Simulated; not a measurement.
Computed with an electronic-structure code, DFT PBE, scalar-relativistic, plane waves, PAW. All cells share a 420 eV cutoff and Γ-centred k meshes spaced at most about 0.3 Å⁻¹ (about 0.25 or finer for metals, 2π included). No spin polarisation.

All energies are static (0 K, no zero-point motion).

Question: Which of these relaxed structures of AlGa₃Sb₂ is the lowest in energy?
A. Space group P6/mmm (No. 191), hexagonal, a = 5.520 Å, c = 8.008 Å. Around Al lie 2 Sb at 2.67 Å and 6 Ga at 2.76 Å; Ga has 4 Ga at 2.76 Å and 2 Al at 2.76 Å; around Sb lie 1 Sb at 2.67 Å and 1 Al at 2.67 Å.
B. Space group P3m1 (No. 156), trigonal, a = 4.272 Å, c = 10.962 Å. Al has 4 Ga at 2.54–2.68 Å; Ga on its first site has 4 Sb at 2.66–2.68 Å and 12 Ga at 4.27–4.45 Å; Ga on its second site is surrounded by 1 Sb at 2.67 Å and 3 Al at 2.68 Å; Sb on its first site is surrounded by 4 Ga at 2.67–2.68 Å; 2 more sites not described.

Answer: B. The other, A, lies 0.40 eV/atom higher. Counting Sb atoms around Al and Ga (those within 1.25 times the shortest such distance or 1.15 times the sum of covalent radii, 1.27 where that leaves under three; the shortest distance is added where it exceeds 1.18 times the sum of covalent radii; a slash parts the counts of unlike sites): B has Al 6 from 4.3 Å, Ga 1/3/4; A has Al 2, Ga 4 from 3.8 Å. A holds Sb–Sb pairs (shortest 2.67 Å); in B the shortest Sb–Sb distance is 4.27 Å. Both come from invented guesses. The lowest form computed isn't among them: it has space group P3m1 (No. 156), 23.6 Å³/atom and lies 17 meV/atom below the best shown. Even the lowest of the cells shown lies +0.06 eV/atom against the elements.

Spin–orbit coupling, which can matter for Sb, is left out. Cells relaxed within their symmetry can be saddle points. Some candidate types were left out of the draw beforehand, so a known form may be missing.
